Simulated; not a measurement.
Bulk crystal (HfIr3) after relaxation:

```cif
data_structure
_symmetry_space_group_name_H-M 'Pm-3m'
_symmetry_Int_Tables_number 221
_cell_length_a 3.9678
_cell_length_b 3.9678
_cell_length_c 3.9678
_cell_angle_alpha 90.000
_cell_angle_beta 90.000
_cell_angle_gamma 90.000
_cell_volume 62.47
loop_
_atom_site_label
_atom_site_type_symbol
_atom_site_symmetry_multiplicity
_atom_site_Wyckoff_symbol
_atom_site_fract_x
_atom_site_fract_y
_atom_site_fract_z
_atom_site_occupancy
Hf1 Hf 1 a 0.00000 0.00000 0.00000 1
Ir1 Ir 3 c 0.00000 0.50000 0.50000 1
```

Miller indices refer to the conventional cell of Pm-3m (No. 221), a = 3.968 Å, b = 3.968 Å, c = 3.968 Å, α = 90.00°, β = 90.00°, γ = 90.00°.

The (100) slab of 6 planes, 9.9 Å thick with 15 Å of vacuum as cut; outer planes HfIr (top) and Ir (bottom).

Method: DFT PBE, scalar-relativistic, plane waves, PAW. Cutoff 420 eV; k points 9×9×1 on the computed 12-atom cell (Γ-centred); Gaussian smearing, width 0.10 eV; no spin polarisation. The cell repeats along c with a dipole correction in the vacuum.

With the atoms at the bulk's places:

```yaml
Surface_energy_mean_of_both_faces: 2.95 J/m²
Work_function: 4.65 eV (top), 5.10 eV (bottom)
Dipole_of_the_slab_along_+c_per_cell: 0.0389 e·Å
```

Q: What changes when all atoms relax?

A: The energy falls by 0.050 J/m² a face, and the largest move is 0.08 Å.

| Property | Result |
| --- | --- |
| Surface energy (mean of both faces) | 2.90 J/m² |
| Work function | 4.66 eV (top), 5.09 eV (bottom) |
| Dipole of the slab along +c, per cell | 0.0374 e·Å |

```json
{"plane (bottom to top)": "1", "atoms": "Ir2", "spacing to next, bulk (Å)": "1.984", "relaxed (Å)": "1.900", "change (%)": "-4.2", "rumpling (Å)": "0.000"}
{"plane (bottom to top)": "2", "atoms": "HfIr", "spacing to next, bulk (Å)": "1.984", "relaxed (Å)": "1.987", "change (%)": "+0.2", "rumpling (Å)": "0.002"}
{"plane (bottom to top)": "3", "atoms": "Ir2", "spacing to next, bulk (Å)": "1.984", "relaxed (Å)": "1.978", "change (%)": "-0.3", "rumpling (Å)": "0.000"}
{"plane (bottom to top)": "4", "atoms": "HfIr", "spacing to next, bulk (Å)": "1.984", "relaxed (Å)": "1.993", "change (%)": "+0.5", "rumpling (Å)": "0.014"}
{"plane (bottom to top)": "5", "atoms": "Ir2", "spacing to next, bulk (Å)": "1.984", "relaxed (Å)": "1.912", "change (%)": "-3.6", "rumpling (Å)": "0.000"}
{"plane (bottom to top)": "6", "atoms": "HfIr", "spacing to next, bulk (Å)": "", "relaxed (Å)": "", "change (%)": "", "rumpling (Å)": "0.007"}
```

Slabs this thin can still miss converged surface energies by a few hundredths of a J/m² and work functions by about a tenth of an eV. Other terminations of this plane can be more stable.

Spin-orbit coupling is left out, which matters for the bands of heavy elements. The AuCu3 structure is a prototype's; whether HfIr3 takes it wasn't checked.

γ = (E_slab − N·E_bulk)/2A = 5.704 eV / (2 × 15.74 Å²) = 181.2 meV/Å² = 2.90 J/m², with N = 12 atoms. The faces differ by 0.43 eV because the slab carries a dipole: a dipole layer of p per area A shifts the vacuum level by e·p/(ε0·A) = 180.95 V·Å × 0.0374 e·Å / 15.74 Å² = 0.43 eV.

The two faces differ clearly in work function but relax in much the same way. The HfIr face has the lower value, 4.66 eV against 5.09 eV on the Ir face, as expected when electropositive Hf lies in the outermost plane. Hf probably gives up electron density to the neighbouring Ir, leaving a surface dipole with its positive end towards the vacuum, which makes it easier to remove an electron. The contrast is already present with the atoms at bulk positions, so it stems from the composition of the outer planes and not from their relaxation.

Both outermost spacings contract, by 4.2 % at the Ir face and 3.6 % at the HfIr face, while the inner ones hardly change. This is typical of transition metals: atoms that have lost neighbours strengthen their remaining d bonds and are drawn inwards. The large surface energy likewise fits the cutting of strong Hf–Ir and Ir–Ir bonds, but as a mean it doesn't show which of the two faces costs less to form.

Wall times, where recorded: PBE cell relaxation (4 atoms), 12 s; PBE single point (2 runs, 4 to 12 atoms), 1.7 to 44 s each; PBE relaxation (12 atoms), 3.5 min. They ran on 4 threads of Arm Neoverse V1. Launch command: `dft run input.yaml --threads 4 --pin off --max-ram 10240MiB --backend cpu --events-out ev --progress --plain --runs-dir out`. This isn't a like-for-like benchmark. The hosts were shared, and the program was a development build.
